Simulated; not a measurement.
An In vacancy in zincblende InP, 63 atoms, charge −1

Theory: DFT, PBEsol, PAW, plane waves.

Command:

```sh
dft run in.yaml --threads 8 --pin off --max-ram 118750MiB --runs-dir r --events-out ev --progress --plain --backend cuda --devices 0, --max-vram 170GiB
```

The input less its lattice and atoms (starting moments on atoms near the defect: 2 μB in all):

```yaml
kpoints:
  mp_grid: { grid: [1, 1, 1] }
hamiltonian:
  xc: pbesol
total_charge: -1
magnetization:
  spin_polarized: true
scf:
  occupations: { method: fermi_dirac, width: 0.01 }
relax:
  f_tol: 0.03
  max_steps: 80
  escape_saddle: false
  adjacent_minimum: "off"
output:
  forces: true
  eigenvalues: true
  populations: true
  charged_corrections: { epsilon: 12.5 }
```

Start:

```xyz
63
Lattice="11.7560 0.0000 0.0000 0.0000 11.7560 0.0000 0.0000 0.0000 11.7560" Properties=species:S:1:pos:R:3 pbc="T T T"
In   11.7369   11.7202    0.0008
In   11.7423    0.0168    5.8641
In   11.7281    5.9016   11.7135
In   11.7540    5.8795    5.8761
In    5.8896   11.7235   11.7482
In    5.8546   11.7496    5.8450
In    5.8558    5.8687    0.0293
In    2.9444    2.9419    0.0044
In    2.9193    2.9231    5.8572
In    2.9551    8.8412    0.0154
In    2.9385    8.7934    5.8583
In    8.8214    2.9246   11.7352
In    8.8338    2.9469    5.8691
In    8.8344    8.8125   11.7540
In    8.7758    8.8146    5.8849
In    2.9560   11.7307    2.9423
In    2.8941   11.7423    8.8502
In    2.9501    5.8699    2.9483
In    2.9028    5.8705    8.8186
In    8.8509    0.0173    2.9220
In    8.8025    0.0185    8.8176
In    8.8284    5.8671    2.9337
In    8.8238    5.8949    8.8177
In    0.0332    2.9328    2.9976
In   11.7528    2.9250    8.8230
In    0.0120    8.8147    2.9486
In   11.7434    8.8281    8.8671
In    5.8937    2.9315    2.9513
In    5.8849    2.9359    8.8126
In    5.8923    8.8645    2.9337
In    5.8704    8.8060    8.8328
P     1.4740    1.4386    1.4574
P     1.4263    1.4806    7.3485
P     1.4602    7.3566    1.4646
P     1.4354    7.3580    7.3306
P     7.3284    1.5006    1.4525
P     7.3337    1.4569    7.3327
P     7.3568    7.3509    1.4973
P     7.3472    7.3607    7.3421
P     4.4014    4.4277    1.4899
P     4.4302    4.4266    7.3267
P     4.3628   10.2971    1.5055
P     4.4439   10.2809    7.3359
P    10.3000    4.4091    1.4713
P    10.2813    4.3817    7.3648
P    10.3010   10.2938    1.4663
P    10.3074   10.2872    7.3657
P     4.4410    1.4660    4.4208
P     4.4286    1.4577   10.2727
P     4.3926    7.3389    4.4355
P     4.3862    7.3589   10.2982
P    10.2824    1.4844    4.4010
P    10.2924    1.4596   10.3005
P    10.2962    7.3870    4.3971
P    10.3069    7.3411   10.2698
P     1.4676    4.4065    4.3962
P     1.4578    4.4045   10.2772
P     1.4791   10.3102    4.4103
P     1.4801   10.2893   10.2942
P     7.3290    4.4150    4.4456
P     7.3053    4.4019   10.3169
P     7.3514   10.2686    4.4096
P     7.3588   10.2848   10.2618
```

Steps:

```
 step  energy less the first (eV)  largest force component (eV/Å)
start                       0.000                           0.674
    1                      -0.597                           0.220
    2                      -0.648                           0.072
    3                      -0.651                           0.011
```

A structure on the way, about -0.60 eV from the start:

```
In P
1.0
    11.75602    0.00000    0.00000
     0.00000   11.75602    0.00000
     0.00000    0.00000   11.75602
In P
31 32
Direct
  0.99980 0.00036 0.00093
  0.99953 0.99960 0.50044
  0.99975 0.49953 0.00061
  0.99962 0.50081 0.50130
  0.50008 0.00076 0.99928
  0.49825 0.00008 0.50106
  0.49963 0.49917 0.00018
  0.25153 0.25064 0.00057
  0.25563 0.25554 0.50518
  0.25152 0.74811 0.00099
  0.25498 0.74415 0.49598
  0.74888 0.25141 0.00074
  0.74420 0.25606 0.49529
  0.74803 0.74828 0.00080
  0.74399 0.74449 0.50451
  0.25147 0.99935 0.25025
  0.25074 0.00001 0.74843
  0.25498 0.50440 0.25472
  0.25439 0.49584 0.74482
  0.74887 0.00067 0.25034
  0.74791 0.00018 0.74852
  0.74526 0.49496 0.25452
  0.74439 0.50419 0.74442
  0.00039 0.25119 0.25077
  0.00046 0.25104 0.74877
  0.00092 0.74797 0.25226
  0.99863 0.74965 0.74837
  0.50599 0.25530 0.25626
  0.49644 0.25546 0.74398
  0.49755 0.74494 0.25570
  0.50270 0.74510 0.74472
  0.12568 0.12588 0.12589
  0.12610 0.12532 0.62422
  0.12511 0.62392 0.12516
  0.12647 0.62528 0.62599
  0.62415 0.12475 0.12590
  0.62517 0.12699 0.62409
  0.62405 0.62394 0.12608
  0.61538 0.61528 0.61718
  0.37529 0.37456 0.12777
  0.38254 0.38448 0.61659
  0.37738 0.87422 0.12531
  0.37253 0.87345 0.62547
  0.87481 0.37501 0.12541
  0.87287 0.37534 0.62479
  0.87473 0.87405 0.12566
  0.87300 0.87524 0.62401
  0.37463 0.12663 0.37482
  0.37486 0.12624 0.87361
  0.38448 0.61703 0.38222
  0.37531 0.62443 0.87357
  0.87427 0.12549 0.37567
  0.87412 0.12560 0.87480
  0.87266 0.62396 0.37576
  0.87419 0.62405 0.87508
  0.12645 0.37531 0.37580
  0.12613 0.37523 0.87507
  0.12573 0.87520 0.37628
  0.12543 0.87444 0.87468
  0.61602 0.38651 0.38464
  0.62563 0.37595 0.87263
  0.62525 0.87500 0.37555
  0.62399 0.87357 0.87550
```

End:

```xyz
63
Lattice="11.7560 0.0000 0.0000 0.0000 11.7560 0.0000 0.0000 0.0000 11.7560" Properties=species:S:1:pos:R:3 pbc="T T T"
In   11.7538   11.7555    0.0022
In   11.7548    0.0001    5.8787
In   11.7532    5.8758    0.0018
In   11.7529    5.8785    5.8805
In    5.8789    0.0006    0.0020
In    5.8754    0.0007    5.8804
In    5.8756    5.8790    0.0018
In    2.9490    2.9483    0.0053
In    3.0030    3.0048    5.9303
In    2.9481    8.8065   11.7551
In    3.0015    8.7523    5.8282
In    8.8058    2.9478   11.7549
In    8.7483    3.0068    5.8206
In    8.8054    8.8061    0.0040
In    8.7508    8.7515    5.9325
In    2.9493    0.0040    2.9509
In    2.9486   11.7524    8.8085
In    3.0018    5.9275    3.0038
In    3.0006    5.8247    8.7549
In    8.8065   11.7534    2.9500
In    8.8046    0.0047    8.8067
In    8.7480    5.8203    3.0074
In    8.7508    5.9275    8.7527
In    0.0009    2.9480    2.9498
In   11.7523    2.9483    8.8084
In   11.7516    8.8062    2.9519
In    0.0018    8.8077    8.8090
In    5.9365    3.0080    3.0096
In    5.8234    3.0059    8.7526
In    5.8277    8.7520    3.0062
In    5.9300    8.7519    8.7547
P     1.4697    1.4711    1.4730
P     1.4780    1.4786    7.3435
P     1.4764    7.3420    1.4804
P     1.4838    7.3458    7.3475
P     7.3401    1.4790    1.4809
P     7.3427    1.4895    7.3447
P     7.3439    7.3443    1.4887
P     7.2102    7.2132    7.2149
P     4.4116    4.4097    1.4895
P     4.5398    4.5472    7.2143
P     4.4134   10.2775    1.4812
P     4.4097   10.2690    7.3475
P    10.2752    4.4136    1.4799
P    10.2673    4.4090    7.3456
P    10.2829   10.2841    1.4736
P    10.2755   10.2784    7.3436
P     4.4113    1.4887    4.4122
P     4.4134    1.4790   10.2787
P     4.5386    7.2145    4.5438
P     4.4084    7.3455   10.2713
P    10.2763    1.4781    4.4159
P    10.2827    1.4710   10.2862
P    10.2662    7.3443    4.4124
P    10.2753    7.3420   10.2782
P     1.4837    4.4116    4.4128
P     1.4763    4.4137   10.2809
P     1.4777   10.2783    4.4160
P     1.4696   10.2858   10.2876
P     7.2029    4.5552    4.5548
P     7.3426    4.4113   10.2716
P     7.3438   10.2705    4.4143
P     7.3405   10.2788   10.2790
```

The run converged.

Time: 4.7 s of wall time on one NVIDIA GB200 with 8 processor threads, on a host shared with other runs; peak host memory 1.9 GiB.

(1) How much energy did the relaxation gain, and which atom moved most?

The moment started at 2 μB and ended at 2.0 μB; no other spin state is shown. 

## Answers

(1) 0.65 eV in 3 steps, from a start with small random displacements; atom 39 (P) moved 0.24 Å, the median atom 0.04 Å (drift of the whole cell removed).
